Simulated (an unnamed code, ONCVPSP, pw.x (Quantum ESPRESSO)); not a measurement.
Equation-of-state test of one ONCV potential (H)

H, optimised norm-conserving Vanderbilt (ONCV), made with ONCVPSP 4.0.1 (LDA (Perdew-Wang 92), scalar-relativistic). Core none, reference 1s1. Waves: 1s: rc 1.50 bohr, ncon 4, nbas 9, qcut 7.7 1/bohr, 1 projector; p scattering state at 0.03 Ha: rc 1.45 bohr, ncon 3, nbas 6, qcut 5.1 1/bohr, 2 projectors, debl 3.2 Ha. Local part: polynomial inside 1.20 bohr (lpopt 5, dvloc0 4 Ha). Core correction: none.

Atomic tests: cutoffs needed: 13 Ha and 18 Ha (the cutoffs (Ha) at which the residual kinetic energy of the hardest occupied pseudo-wave falls to 1 and 0.1 mHa per electron); ghost test: no bound ghost flagged; no localised positive-energy state flagged.

Crystal test: bcc H in pw.x 7.5, no spin, 18³ k-points, Fermi–Dirac smearing 0.01 Ry, cutoffs 45/180 Ry. The reference is all-electron LAPW (unnamed code) with the same functional, mesh and smearing; V0 and B0 come from Birch–Murnaghan fits to the pressures at five volumes. Errors are pseudo minus all-electron; Δ is the rms difference of the E(V) curves that follow from these fits, minima aligned, over ±6 % about the mean V0. Mesh and smearing are coarse, so the numbers serve the comparison and aren't converged zero-temperature values; the lattice is a test structure that the element need not adopt.

```csv
V (Å³/atom),P all-electron (GPa),P pseudo (GPa)
2.825,3.54,9.27
2.900,0.40,5.68
2.974,-2.42,2.46
3.048,-4.95,-0.43
3.123,-7.22,-3.04
```

All-electron: a0 = 1.799 Å (V0 = 2.91 Å³/atom), B0 = 114.6 GPa.

Pseudopotential: mean pressure error (GPa): +4.92; a0 (Å): 1.824; a0 error (%): +1.43; B0 error (%): -0.5; Δ (meV/atom): 3.2. This is a poor potential for the solid.

Problem. At the middle volume, how do free energy and pressure move when the wave cutoff is lowered (ecutrho kept at four times it)?

Solution.

| cutoff (Ry) | shift of F (meV/atom) | shift of P (GPa) |
| --- | --- | --- |
| 20 | +115.0 | -11.45 |
| 27 | +27.7 | -4.34 |
| 36 | +4.3 | -1.01 |

The run at the middle volume (195 k-points, 3 iterations) took about 2.2 s on one core of a shared host (Intel(R) Xeon(R) Processor @ 2.60GHz, 24 threads, 31 GiB, load 12).
